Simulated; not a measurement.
All numbers below come from DFT PBE, scalar-relativistic, plane waves, PAW. Settings: cutoff 420 eV, Γ-centred meshes spaced at most about 0.3 Å⁻¹, and about 0.25 Å⁻¹ or finer for metals (2π included), Gaussian smearing. Collinear spin in cells that started with moments and kept them past the coarse steps, no spin elsewhere.

Each of these unrelaxed guesses is relaxed in cell and atoms within its symmetry. A guess keeps its type if space group and coordination stay and the shape of the cell changes little (axis ratios within about 15 %, angles within 6°); the volume may change.

1. ZrZn3N2

```cif
data_structure
_symmetry_space_group_name_H-M 'Cmmm'
_symmetry_Int_Tables_number 65
_cell_length_a 6.0575
_cell_length_b 6.4415
_cell_length_c 4.6075
_cell_angle_alpha 90.000
_cell_angle_beta 90.000
_cell_angle_gamma 90.000
_cell_volume 179.78
loop_
_atom_site_label
_atom_site_type_symbol
_atom_site_symmetry_multiplicity
_atom_site_Wyckoff_symbol
_atom_site_fract_x
_atom_site_fract_y
_atom_site_fract_z
_atom_site_occupancy
Zr1 Zr 2 a 0.00000 0.00000 0.00000 1
Zn1 Zn 2 d 0.00000 0.00000 0.50000 1
Zn2 Zn 4 g 0.32223 0.00000 0.00000 1
N1 N 4 f 0.25000 0.25000 0.50000 1
```

2. Te2Pb5Se3

```cif
data_structure
_symmetry_space_group_name_H-M 'I4/mmm'
_symmetry_Int_Tables_number 139
_cell_length_a 4.4371
_cell_length_b 4.4371
_cell_length_c 31.3752
_cell_angle_alpha 90.000
_cell_angle_beta 90.000
_cell_angle_gamma 90.000
_cell_volume 617.72
loop_
_atom_site_label
_atom_site_type_symbol
_atom_site_symmetry_multiplicity
_atom_site_Wyckoff_symbol
_atom_site_fract_x
_atom_site_fract_y
_atom_site_fract_z
_atom_site_occupancy
Te1 Te 4 e 0.50000 0.50000 0.40000 1
Pb1 Pb 4 e 0.50000 0.50000 0.30000 1
Pb2 Pb 4 e 0.00000 0.00000 0.40000 1
Pb3 Pb 2 a 0.00000 0.00000 0.00000 1
Se1 Se 2 b 0.50000 0.50000 0.00000 1
Se2 Se 4 e 0.50000 0.50000 0.20000 1
```

3. GaSe3

```cif
data_structure
_symmetry_space_group_name_H-M 'P6_3/mmc'
_symmetry_Int_Tables_number 194
_cell_length_a 6.4128
_cell_length_b 6.4128
_cell_length_c 5.1226
_cell_angle_alpha 90.000
_cell_angle_beta 90.000
_cell_angle_gamma 120.000
_cell_volume 182.44
loop_
_atom_site_label
_atom_site_type_symbol
_atom_site_symmetry_multiplicity
_atom_site_Wyckoff_symbol
_atom_site_fract_x
_atom_site_fract_y
_atom_site_fract_z
_atom_site_occupancy
Ga1 Ga 2 d 0.66667 0.33333 0.25000 1
Se1 Se 6 h 0.32567 0.16284 0.75000 1
```

4. ZrTiGe4

```cif
data_structure
_symmetry_space_group_name_H-M 'Amm2'
_symmetry_Int_Tables_number 38
_cell_length_a 3.7795
_cell_length_b 3.8084
_cell_length_c 15.0504
_cell_angle_alpha 90.000
_cell_angle_beta 90.000
_cell_angle_gamma 90.000
_cell_volume 216.63
loop_
_atom_site_label
_atom_site_type_symbol
_atom_site_symmetry_multiplicity
_atom_site_Wyckoff_symbol
_atom_site_fract_x
_atom_site_fract_y
_atom_site_fract_z
_atom_site_occupancy
Zr1 Zr 2 b 0.50000 0.00000 0.10600 1
Ti1 Ti 2 a 0.00000 0.50000 0.39400 1
Ge1 Ge 2 a 0.00000 0.00000 0.25000 1
Ge2 Ge 2 b 0.50000 0.50000 0.25000 1
Ge3 Ge 2 a 0.00000 0.50000 0.05900 1
Ge4 Ge 2 b 0.50000 0.00000 0.44100 1
```

5. TeWS4

```cif
data_structure
_symmetry_space_group_name_H-M 'P-6m2'
_symmetry_Int_Tables_number 187
_cell_length_a 6.1876
_cell_length_b 6.1876
_cell_length_c 4.5376
_cell_angle_alpha 90.000
_cell_angle_beta 90.000
_cell_angle_gamma 120.000
_cell_volume 150.45
loop_
_atom_site_label
_atom_site_type_symbol
_atom_site_symmetry_multiplicity
_atom_site_Wyckoff_symbol
_atom_site_fract_x
_atom_site_fract_y
_atom_site_fract_z
_atom_site_occupancy
Te1 Te 1 e 0.66667 0.33333 0.00000 1
W1 W 1 a 0.00000 0.00000 0.00000 1
S1 S 1 c 0.33333 0.66667 0.00000 1
S2 S 3 k 0.65910 0.82955 0.50000 1
```

6. BaTiO2 (collinear spin from parallel moments)

```cif
data_structure
_symmetry_space_group_name_H-M 'P4/mmm'
_symmetry_Int_Tables_number 123
_cell_length_a 3.5615
_cell_length_b 3.5615
_cell_length_c 5.0369
_cell_angle_alpha 90.000
_cell_angle_beta 90.000
_cell_angle_gamma 90.000
_cell_volume 63.89
loop_
_atom_site_label
_atom_site_type_symbol
_atom_site_symmetry_multiplicity
_atom_site_Wyckoff_symbol
_atom_site_fract_x
_atom_site_fract_y
_atom_site_fract_z
_atom_site_occupancy
Ba1 Ba 1 a 0.00000 0.00000 0.00000 1
Ti1 Ti 1 d 0.50000 0.50000 0.50000 1
O1 O 1 c 0.50000 0.50000 0.00000 1
O2 O 1 b 0.00000 0.00000 0.50000 1
```

Q: Which keep their type?

A: Guesses 2, 4 and 6 keep their type.

| guess | kept | start group | end group | V start (Å³/atom) | V end | b/a and c/a, end over start | nearest neighbours start | nearest neighbours end |
| --- | --- | --- | --- | --- | --- | --- | --- | --- |
| 1 | no | Cmmm | Cmmm | 15.0 | 15.6 | 1.52, 1.43 | N 2, Zn 2/6, Zr 2 | N 4, Zn 6, Zr 8 |
| 2 | yes | I4/mmm | I4/mmm | 30.9 | 32.3 | 1.00, 1.00 | Pb 6, Se 6, Te 6 | Pb 6, Se 6, Te 6 |
| 3 | no | P6_3/mmc | P6_3/mmc | 22.8 | 22.2 | 1.00, 0.59 | Ga 12, Se 12 | Ga 6, Se 6 |
| 4 | yes | Amm2 | Amm2 | 18.1 | 17.5 | 0.99, 0.98 | Ge 6/8, Ti 10, Zr 10 | Ge 6/8, Ti 10, Zr 10 |
| 5 | no | P-6m2 | P-6m2 | 25.1 | 24.9 | 1.00, 0.51 | S 6/8, Te 18, W 6 | S 2/8, Te 2, W 6 |
| 6 | yes | P4/mmm | P4/mmm | 16.0 | 16.6 | 1.00, 0.99 | Ba 6, O 6, Ti 6 | Ba 6, O 6, Ti 6 |

Neighbours count within 15 % of an atom's shortest distance; end groups are read at 0.02 Å (0.05 Å in metals).

Weakly bound directions are ill-defined at this level, which has no dispersion term (TeWS4 P-6m2). These runs have no spin–orbit coupling, which can matter for Pb, Te and W. In such compounds of Ti a zero gap at this level may well be an artefact, since no Hubbard U is applied. A magnetic state wasn't ruled out in cells without spin, among them TeWS4 P-6m2. The magnetic state reached may not be the lowest. Cells relaxed within their symmetry can be saddle points.

In counts of neighbours, a slash parts the counts of unlike sites.

Timing: 6 of the runs behind this (PBE cell relaxation; inputs of 4 to 10 atoms) took 93 s to 15 min of wall time each (median 5.3 min), on 1 to 4 threads of various AMD EPYC and Intel Xeon processors. Launch command of the longest: `dft run input.yaml --threads 4 --pin off --max-ram 8192MiB --backend cpu --events-out ev --progress --plain --runs-dir out`. The hosts were shared, and the program was a development build.
